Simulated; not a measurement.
Relaxing SiS₂

These are results of DFT r2SCAN, scalar-relativistic, plane waves, PAW, not measurements. Cutoff 500 eV, Γ-centred k mesh, Gaussian smearing, no spin polarisation in the final step.

The start puts SiS₂ on the AlB2 structure type (P6/mmm, No. 191), with Si in place of Al, S in place of B, at a guessed volume.

```
Si S
1.0
     4.33018    0.00000    0.00000
    -2.16509    3.75005    0.00000
     0.00000    0.00000    4.67544
Si S
1 2
Direct
  0.00000 0.00000 0.00000
  0.33333 0.66667 0.50000
  0.66667 0.33333 0.50000
```

Cell and atoms relax at zero pressure; the relaxation can't lower the symmetry of the start. After a coarse first stage the cell is made exact in the group found at 0.06 Å.

Formation energies are uncorrected and refer to the elements' standard structures at the same level.

(1) Which crystal results?

(2) What are its volume, energy, density and gap?

## Answers

(1) It keeps P6/mmm (No. 191), but not the shape of the type it started on. Conventional cell: a = 4.301 Å, c = 3.313 Å. Si has 12 S at 2.99 Å and 2 Si at 3.31 Å; S has 3 S at 2.48 Å.

```
Si S
1.0
     4.30121    0.00000    0.00000
    -2.15061    3.72496    0.00000
     0.00000    0.00000    3.31313
Si S
1 2
Direct
  0.00000 0.00000 0.00000
  0.33333 0.66667 0.50000
  0.66667 0.33333 0.50000
```

(2) The volume per atom is 17.69 Å³, the density is 2.88 g/cm³ and the energy over the elements is 1.02 eV/atom. The gap on the 12×12×14 mesh is 0 eV (a metal).

The final run used a 12×12×14 mesh on its 3-atom cell and 0.10 eV smearing. The k mesh leaves about 4 meV/atom of noise in metals. A structure relaxed within its symmetry needn't be a true minimum. The steps took roughly 2 core-minutes in all.